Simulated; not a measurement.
# Coordination and O-17 quadrupole coupling in WO₂ under strain

Cell: a refined structure from the COD, relaxed with PBE at fixed cell and then changed (z compressed by 2 %, ions relaxed).

```
W O
1.0
     5.57690    0.00000    0.00000
     0.00000    4.89860    0.00000
    -2.89005    0.00000    4.77422
W O
4 8
Cartesian
  1.2408 4.8624 0.0746
  2.8910 2.4131 2.3125
  1.4460 0.0362 4.6996
  -0.2042 2.4855 2.4617
  -0.0477 1.0346 1.1696
  4.1796 3.4839 1.2175
  2.7346 3.8640 3.6046
  -1.4927 1.4147 3.5567
  1.3172 3.3748 1.3838
  2.8147 0.9255 1.0033
  1.3696 1.5238 3.3904
  -0.1278 3.9731 3.7709
```

Sites (sets of like atoms) are named by element and the number of their first atom in this list.

Level of theory: DFT, PBE, plane waves and PAW, scalar-relativistic, collinear spin, 420 eV cutoff, Γ-centred 8×8×8 k-points, Fermi–Dirac smearing 0.05 eV. Start moments as typed (μB): 2 on each W, none on the rest.

Q(O-17) = -25.58 mb.

(1) Rank these O sites by |C_Q|, smallest first.
A. O9: 3 W at 1.98–2.07 Å; also 1 W at 3.33 Å
B. O5: 3 W at 1.95–2.00 Å; also 1 W at 3.19 Å

Answers

(1) A (1.63 MHz, η = 0.57), B (1.89 MHz, η = 0.63).

At O9 V_zz stands upright on the plane through its three neighbours (within 1°).

With no gap above 0.1 eV, as in a metal, the gradients converge slowly in k; expect changes of a tenth or more on a denser mesh. Without spin–orbit coupling the gradients at and beside W can be off by some per cent, at some sites by more. At this changed cell the PBE pressure is 12 GPa. The start moments die out, and the run ends without spin.

The run behind this (12 atoms in its input) needed 3.4 min of wall time on 4 threads of Intel Xeon Platinum 8259CL (Skylake/Cascade Lake), with a peak memory of 2.6 GiB. Command: `dft run input.yaml --threads 4 --pin off --max-ram 8192MiB --backend cpu --events-out ev --progress --plain --runs-dir out`. The host was shared, so the time is rough. The program was a development build.
